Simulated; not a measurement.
## Calculated electrostatic potentials at the O nuclei for ZrO₂

Cell: a Materials Project structure (computed, not necessarily an observed phase) whose atoms were relaxed with PBE, the cell held.

Space group P2_1/c (No. 14); a = 5.1540, b = 5.2281, c = 5.3297 Å, β = 99.44°.

| site | Wyckoff | site symmetry | x | y | z |
| --- | --- | --- | --- | --- | --- |
| Zr | 4e | 1 | 0.7234 | 0.9573 | 0.7904 |
| O5 | 4e | 1 | 0.0690 | 0.1661 | 0.8433 |
| O7 | 4e | 1 | 0.5514 | 0.2575 | 0.0215 |

One atom of each set is listed.

Computed with an electronic-structure code: DFT, r2SCAN, plane waves and PAW, scalar-relativistic, 500 eV cutoff, Γ-centred 5×5×5 k-points, Fermi–Dirac smearing 0.02 eV.

The potential at a nucleus is that of all electrons and the other nuclei. A higher potential binds the core electrons more strongly, so differences between sites of one element are the initial-state part of core-level shifts.

(1) Rank the O sites by the potential at the nucleus, lowest first, and give each against the lowest.
A. O7: 4 Zr at 2.16–2.26 Å
B. O5: 3 Zr at 2.05–2.17 Å

Answers

(1) B (0.00 V), A (0.48 V).

Cost: the run behind this (12 atoms in its input) took 67 s of wall time on one thread of Arm Neoverse V1. The command was `dft run input.yaml --threads 1 --pin off --max-ram 3072MiB --backend cpu --events-out ev --progress --plain --runs-dir out`. The host was shared, and the program was a development build.
